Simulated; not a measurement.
**CsRe: convergence with ecutrho ratio**

Crystal: CsRe.

```
Cs Re
1.0
     0.00000    3.42230    3.42230
     3.42230    0.00000    3.42230
     3.42230    3.42230    0.00000
Cs Re
1 1
Direct
  0.24946 0.25082 0.26115
  0.49534 0.48962 0.51369
```

The cell was built by a generator and needn't be a form met in nature.

The cell isn't the ideal one: atoms moved at random, drawn with an rms of 0.05 Å.

```yaml
Program: an electronic-structure code
Task: convergence study
Functional: PBEsol
Potentials_or_basis: built-in PAW
Cutoff: 420 eV
Density_cutoff: 1680 eV
k_mesh: 5 × 5 × 5
Occupations: fermi-dirac, width 0.05 eV
Spin: no spin polarisation
```

These are the settings of the first run; the series varies ecutrho ratio, with any setting tied to it.

Hardware: 2 threads of Arm Neoverse V1, on a shared host.

```
ecutrho ratio  energy less the tightest run, at zero smearing (meV/atom)  SCF cycles  CPU time (s)  peak memory (GiB)
            4                                                       0.00          10            11                0.4
            5                                                       0.00          10            11               0.42
            6                                                       0.00          10            11               0.42
            8                                                       0.00          10            11               0.46
           10                                                       0.00          10            12                0.5
           12                                                       0.00          10            12               0.56
```

Against the tightest run, the energy stays within 1 meV/atom from 4 on. The tightest run that finished is the yardstick and may itself not be fully converged.

 Spin-orbit coupling is left out, which matters for the levels of Cs, Re.
